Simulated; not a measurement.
# A sheet of Nb₂S₂N under strain

A free-standing layer, 5 atoms in a cell of 3.131 × 3.131 Å at 120° (terminated MXene, hcp type), 5.93 Å between its outer nuclei, built from a prototype, its stability not tested in these runs. The program: PBE+D3(BJ), PAW, 420 eV, 15×15×1 mesh. It is strained by x per cent equally along both axes, atoms relaxed; y is the tensile stress along x per length. The small cell can't ripple, as a free sheet would under compression.

| x (%) | y (N/m) | vacuum level over E_F (eV) |
| --- | --- | --- |
| -4.0 | ? | ? |
| -2.0 | -7.41 | 5.65 |
| 0.0 | 0.00 | 5.66 |
| 2.0 | 6.03 | 5.66 |
| 4.0 | 10.85 | 5.64 |
| 7.0 | 16.42 | 5.58 |

Task: Fit y = c1 x + c2 x² to the other rows, give the stiffness, and predict the missing row.

Result: Least squares on the rows shown. y = 3.3341 x − 0.14292 x². The stiffness C11 + C12 is 100 c1 = 333 N/m, and the parabola would peak at x = 12 %, far outside the rows, so that is no strength. At x = -4.0 the fit asked for gives -15.62 N/m. The run gave -16.04 N/m, so the fit is 0.42 N/m too high, 1.3 % of the span of the series, against an rms of 0.14 N/m on the fitted rows. The row lies outside the fitted range. With a term in x³ added, a fit to the same known rows predicts -16.45 N/m, which misses by about as much or more on the other side: the known rows don't fix the higher terms.

In the withheld run the vacuum level lies 5.64 eV over E_F. Spin polarisation was left out, and a magnetic state may lie lower.

Wall-clock times with 5 atoms in the input, where recorded: PBE+D3(BJ) relaxation (5 runs), 33 to 52 s each; PBE+D3(BJ) cell relaxation, 62 s. They ran on one thread (processor not recorded). This isn't a like-for-like benchmark. The program was a development build.
